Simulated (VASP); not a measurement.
Set up this calculation in VASP 6.6.1, as the native input.

- Task: relaxation of the atoms
- Functional: LDA
- Potentials or basis: VASP PAW LDA potentials, release 64 (Sr_sv, O, Ti_sv)
- Cutoff: 450 eV
- k mesh: 6 × 6 × 1
- Occupations: fermi-dirac, width 0.05 eV
- Spin: no spin polarisation
- Further INCAR settings: ALGO = Normal; EDIFF = 1e-07; IBRION = 2; EDIFFG = -0.01; NSW = 60

The structure of Sr4Ti3O10 lies in POSCAR:

```
Sr4Ti3O10
1.0
    3.9050000000      0.0000000000      0.0000000000
    0.0000000000      3.9050000000      0.0000000000
    0.0000000000      0.0000000000     23.7150000000
Sr O Ti
4 10 3
Direct
    0.0000000000      0.0000000000      0.2530044276
    0.0000000000      0.0000000000      0.4176681425
    0.0000000000      0.0000000000      0.5823318575
    0.0000000000      0.0000000000      0.7469955724
    0.5000000000      0.5000000000      0.2530044276
    0.5000000000      0.0000000000      0.3353362851
    0.0000000000      0.5000000000      0.3353362851
    0.5000000000      0.5000000000      0.4176681425
    0.5000000000      0.0000000000      0.5000000000
    0.0000000000      0.5000000000      0.5000000000
    0.5000000000      0.5000000000      0.5823318575
    0.5000000000      0.0000000000      0.6646637149
    0.0000000000      0.5000000000      0.6646637149
    0.5000000000      0.5000000000      0.7469955724
    0.5000000000      0.5000000000      0.3353362851
    0.5000000000      0.5000000000      0.5000000000
    0.5000000000      0.5000000000      0.6646637149
```

These files were run (other wordings do the same):

INCAR

```
PREC = Accurate
ENCUT = 450
EDIFF = 1E-7
ISMEAR = -1
SIGMA = 0.05
LREAL = F
LASPH = T
NELM = 100
ALGO = Normal
ISIF = 2
LWAVE = F
LCHARG = F
IBRION = 2
NSW = 60
EDIFFG = -0.01
```

KPOINTS

```
Automatic mesh
0
Gamma
  6 6 1
```

Potentials or basis: VASP PAW LDA potentials, release 64 (Sr_sv, O, Ti_sv).

The run is started by

```console
$ cat potpaw_LDA.64/Sr_sv/POTCAR potpaw_LDA.64/O/POTCAR potpaw_LDA.64/Ti_sv/POTCAR > POTCAR
$ mpirun -np 1 vasp_std > vasp.out
```

Results of the run:

The energy gained by relaxing is 31.9 meV/atom, the ionic steps are 22 and the largest force after relaxing is 0.004 eV/Å. The band gap on the k mesh is 1.77 eV, indirect (least direct gap 2.05 eV).

Wall time 70 min on 1 thread of AMD EPYC 9R14 (Zen 4), with other jobs on the host, peak memory 0.38 GiB.
